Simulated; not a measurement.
**Is this SmO structure stable?**

The cell was reached from a generator's guess, though it ends in a space group that the Crystallography Open Database lists for this formula.

Method: DFT PBE, scalar-relativistic, plane waves, PAW, and for the lanthanide a 4f-in-core norm-conserving potential. Plane waves to 690 eV, a 20×20×20 mesh through Γ for the 2-atom cell and 0.10 eV Gaussian smearing; no spin polarisation.

```xyz
2
Lattice="0.0000 2.4754 2.4754 2.4754 0.0000 2.4754 2.4754 2.4754 0.0000" Properties=species:S:1:pos:R:3 pbc="T T T"
Sm    2.4754    2.4754    2.4754
O     0.0000    0.0000    0.0000
```

Energies over the elements count from the elements' standard structures at the same level (O₂ as a molecule), with no fitted energy shifts.

Question: These tests were run: energy against the elements; phonons at Γ. What do they show?

Answer:

| test | result |
| --- | --- |
| energy against the elements | −2.74 eV/atom |
| phonons at Γ | lowest optical mode 357 cm⁻¹ |

It fails none of these tests. Other phases of the system weren't compared here, so this isn't yet thermodynamic stability. Phonons away from Γ weren't computed.

An odd number of valence electrons (the lanthanide is held trivalent, its 4f shell in the core) allows no gap without spin; another valence of the lanthanide, a larger cell or a magnetic state could open one. The run for the phonons used a 20×20×20 k mesh and Fermi–Dirac smearing of 0.15 eV.

The lanthanide is trivalent by construction, without f bands, f moments or other valences. The reference runs of the other elements, and any phases without the lanthanide, used 420 eV, which shifts energies against them by under 10 meV/atom. The lanthanide's reference is the lowest of its hcp, dhcp and fcc cells.

Wall time of the runs, where recorded: PBE single point (2 atoms), 2.3 s; PBE cell relaxation (2 runs, 2 atoms), 10 to 88 s each; PBE phonon run, 3.9 min. They ran on one thread of AMD EPYC (Zen 3). Launch command: `dft run input.yaml --threads 1 --pin off --max-ram 2560MiB --backend cpu --events-out ev --progress --plain --runs-dir out`. The times give a sense of scale, and aren't a controlled comparison. The hosts were shared, so the times are rough. The program was a development build.
